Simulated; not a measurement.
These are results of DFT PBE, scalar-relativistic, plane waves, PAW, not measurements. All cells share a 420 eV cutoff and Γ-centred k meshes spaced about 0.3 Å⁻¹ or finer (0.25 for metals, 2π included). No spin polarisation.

These relaxed cells of Mg2CdS3 both derive from the rock-salt structure, more or less distorted, and differ in how Mg and Cd are arranged on its sites.

Cell 1.

```
Mg Cd S
1.0
    -1.88488    1.88488    8.00821
     1.88488   -1.88488    8.00821
     1.88488    1.88488   -8.00821
Mg Cd S
2 1 3
Direct
  0.33258 0.33258 0.00000
  0.66742 0.66742 0.00000
  0.00000 0.00000 0.00000
  0.17013 0.17013 0.00000
  0.82987 0.82987 0.00000
  0.50000 0.50000 0.00000
```

Cell 2.

```
Mg Cd S
1.0
     3.76404    0.00000    0.00000
    -1.88202    3.25976    0.00000
     0.00000    0.00000    9.23388
Mg Cd S
2 1 3
Direct
  0.33333 0.66667 0.66202
  0.66667 0.33333 0.33798
  0.00000 0.00000 0.00000
  0.66667 0.33333 0.82208
  0.33333 0.66667 0.17792
  0.00000 0.00000 0.50000
```

Q: Which ordering is lower in energy, and by how much?

A: Cell 2 (P-3m1) is lower; cell 1 (I4/mmm) lies 6 meV/atom higher. Cell 2, 18.9 Å³/atom, gap 1.69 eV on its mesh: Mg is surrounded by 6 S at 2.63–2.64 Å; Cd is surrounded by 6 S at 2.72 Å; around S on a site of symmetry 3m lie 3 Mg at 2.63 Å and 3 Cd at 2.72 Å; S on a site of symmetry -3m is surrounded by 6 Mg at 2.64 Å. Cell 1, 19.0 Å³/atom, gap 1.25 eV on its mesh: Mg is surrounded by 6 S at 2.60–2.68 Å; around Cd lie 6 S at 2.67–2.72 Å; S on a site of symmetry 4mm is surrounded by 5 Mg at 2.60–2.67 Å and 1 Cd at 2.72 Å; S on a site of symmetry 4/mmm is surrounded by 4 Cd at 2.67 Å and 2 Mg at 2.68 Å. Another cell of the search lies lower still, by 57 meV/atom.

Kohn–Sham gaps at this level usually fall short of measured ones. With atoms moved at random, cell 2 came back. Cell 1 had no clear such test and can be a saddle point. Other orderings may lie lower.

Cost: 3 of the runs behind this (PBE cell relaxation; inputs of 6 to 12 atoms) took 24 to 70 s of wall time each, on one thread of Intel Xeon 6975P-C (Granite Rapids). Launch command: `dft run input.yaml --threads 1 --pin off --max-ram 2560MiB --backend cpu --events-out ev --progress --plain --runs-dir out`. The hosts were shared with other jobs. The program was a development build.
